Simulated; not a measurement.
Suppose In₇S takes space group Im-3m (No. 229), with In on 6b and 8c; S on 2a. This trial cell of In₇S was written down by chemical analogy.

Computed with DFT PBE, scalar-relativistic, plane waves, PAW. Cutoff 420 eV, Γ-centred mesh, Gaussian smearing, no spin polarisation.

Formation energies are uncorrected and refer to the elements' standard structures at the same level.

Question: Which cell and coordinates does it relax to?

Answer:

Space group Im-3m (No. 229). a = 7.513 Å, b = 7.513 Å, c = 7.513 Å, α = 90.00°, β = 90.00°, γ = 90.00°
```json
{"atom": "In", "site": "6b", "symmetry": "4/mm.m", "x": "0.5000", "y": "0.0000", "z": "0.0000"}
{"atom": "In", "site": "8c", "symmetry": ".-3m", "x": "0.2500", "y": "0.7500", "z": "0.2500"}
{"atom": "S", "site": "2a", "symmetry": "m-3m", "x": "0.0000", "y": "0.0000", "z": "0.0000"}
```

In on a site of symmetry 4/mmm has 8 In at 3.25 Å, 2 S at 3.76 Å and 4 In at 3.76 Å; In on a site of symmetry -3m is surrounded by 2 S at 3.25 Å, 6 In at 3.25 Å and 6 In at 3.76 Å; around S lie 8 In at 3.25 Å and 6 In at 3.76 Å.

Question: Where does its energy lie, and is it a metal?

Answer: The energy over the elements is 0.00 eV/atom and the gap on the 6×6×6 mesh of the 8-atom cell is 0 eV (a metal). The formation energy is too near zero to say whether this cell lies below the elements.

The last run used Gaussian smearing of 0.10 eV. The k mesh leaves some 4 meV/atom of noise in the energy of each metallic cell. The reference form of S is held partly by dispersion forces, which this level lacks. Symmetry constrained the relaxation, so the result can be a saddle point. Another cell of the same search, in P-3m1, lies 70 meV/atom lower, so this cell isn't the stable form at this level.

Time and hardware: 3 of the runs behind this (PBE cell relaxation; inputs of 8 to 16 atoms) needed 5.5 s to 6.7 min of wall time each, on one thread of Intel Xeon 6975P-C (Granite Rapids). Launch command: `dft run input.yaml --threads 1 --pin off --max-ram 2560MiB --backend cpu --events-out ev --progress --plain --runs-dir out`. The hosts were shared with other jobs. The program was a development build.
